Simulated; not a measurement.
## Run, Th2SbN2

Input file of the program:

```yaml
crystal:
  lattice:
    - [-0.0008, 4.00752, -0.083583]
    - [4.059486, -0.0008, 0.062423]
    - [1.925024, 2.143041, -7.256432]
  atoms:
    - { symbol: Sb, position: [0.994025, 0.023236, 0.980595] }
    - { symbol: "N", position: [0.22584, 0.715247, 0.524652] }
    - { symbol: "N", position: [0.765044, 0.240156, 0.493972] }
    - { symbol: Th, position: [0.324049, 0.346608, 0.292801] }
    - { symbol: Th, position: [0.686501, 0.629193, 0.704723] }
kpoints:
  mp_grid: { grid: [3, 3, 2], shift: [0, 0, 0] }
magnetization:
  spin_polarized: false
scf:
  occupations: { method: fermi_dirac }
hamiltonian:
  pseudopotentials: { kind: paw }
  xc: { exchange: pbesol, correlation: pbesol, exx: { coeff: 0.188 } }
basis:
  ecutwfc: 420
  fft_grid_basis: typed
output:
  forces: true
  stress: true
  eigenvalues: true
  bader: true
  populations: true
  elf: true
  write_potential: true
  volumetric_format: npy
  dos:
    e_range: [-12, 8]
    de: 0.05
    projected: { site_lists: { "N": ["N"], Sb: [Sb], Th: [Th] } }
    method: { smearing: { sigma: 0.1, scheme: gaussian } }
```

Excerpt of what it printed:

```
SCF iter   1: F=—  Δρ=1.44e-2  dr2=4.48e-1
SCF iter   2: F=—  Δρ=6.43e-3  dr2=8.42e-2
SCF iter   3: F=—  Δρ=4.85e-3  dr2=4.27e-2  defer=4
SCF iter   4: F=—  Δρ=5.35e-4  dr2=5.05e-4
SCF iter   5: F=—  Δρ=3.60e-4  dr2=2.12e-4
SCF iter   6: F=—  Δρ=2.74e-4  dr2=1.24e-4
SCF iter   7: F=—  Δρ=2.02e-4  dr2=7.08e-5
SCF iter   8: F=—  Δρ=3.02e-5  dr2=1.83e-6
SCF iter   9: F=—  Δρ=1.46e-5  dr2=3.32e-7
SCF iter  10: F=—  Δρ=7.59e-6  dr2=9.01e-8
…
SCF iter   9: F=—  Δρ=4.61e-5  dr2=6.48e-6  defer=18
SCF iter  10: F=—  Δρ=1.16e-5  dr2=1.57e-7  defer=18
SCF iter  11: F=—  Δρ=4.54e-6  dr2=2.20e-8  defer=23
SCF iter  12: F=-33375.3717 eV  Δρ=1.25e-6  dr2=2.57e-9  defer=24
hybrid outer 3: dexx = +8.790e-4 eV, tail = 4.58e-7 eV, Δε = 7.85e-2 eV (about 1.59e-3 eV left of the loop's levels), ΔF = 4.04e-2 eV/Å (tail 2.47e-3)
SCF iter   1: F=—  Δρ=2.94e-6  dr2=1.37e-8
SCF iter   2: F=—  Δρ=2.63e-6  dr2=1.46e-8  defer=14
SCF iter   3: F=—  Δρ=1.74e-6  dr2=7.64e-9  defer=17
SCF iter   4: F=-33375.3717 eV  Δρ=9.21e-7  dr2=2.89e-9  defer=17
hybrid outer 4: dexx = +1.694e-8 eV, tail = 5.93e-9 eV, Δε = 2.63e-4 eV (about 6.94e-5 eV left of the loop's levels), ΔF = 3.67e-4 eV/Å (tail 6.16e-4)
Free energy (F): -33375.3717 eV
Frozen-core exchange: fock
Harris-Foulkes:  -33375.3717 eV  (|F-HF|=2.59e-9)
Internal energy: -33375.3340 eV  (E = F + TS)
E sigma→0 (E₀):  -33375.3528 eV
Entropy (-TS):   -0.0377 eV (-7.531 meV/atom)
Fermi energy:    11.1312 eV
--- Forces (eV/Å), atoms counted from 1 ---
  atom   1  Sb    -0.2542     0.1823    -0.7691
  atom   2  N     -0.0237     0.4570     0.7559
  atom   3  N      0.0338     0.2086     0.8935
  atom   4  Th     0.1737    -0.1485    -6.5538
  atom   5  Th     0.0703    -0.6994     5.6735
--- Stress (GPa, compression-positive) ---
       -6.0854      -0.0962      -0.0623
       -0.0962     -12.2186       1.5624
       -0.0623       1.5624     -23.3846
  P = ⅓ Tr σ = -13.8962 GPa (-138.962 kbar)
--- Löwdin populations: 5 sites ---
  site symbol       q [e]
     0     Sb     15.3616
     1      N      5.4863
     2      N      5.5124
     3     Th     11.1997
     4     Th     11.3332
  spilling = 0.0022 (of n_electrons = 49.0000)
```

Absolute energies hang on the potentials; compare differences alone.

Origin: a cell with some sites substituted, so it need not be a known compound. Caveats: the exchange threshold is loose for a stress; the SCF threshold is loose for a stress; odd electron count without spin polarisation, so a magnetic state may lie lower; hybrid functional on a coarse k mesh; atoms or cell far from equilibrium.

Time and hardware: the run behind this (5 atoms in its input) took 3 min of wall time on 2 threads (processor not recorded). The program was a development build.
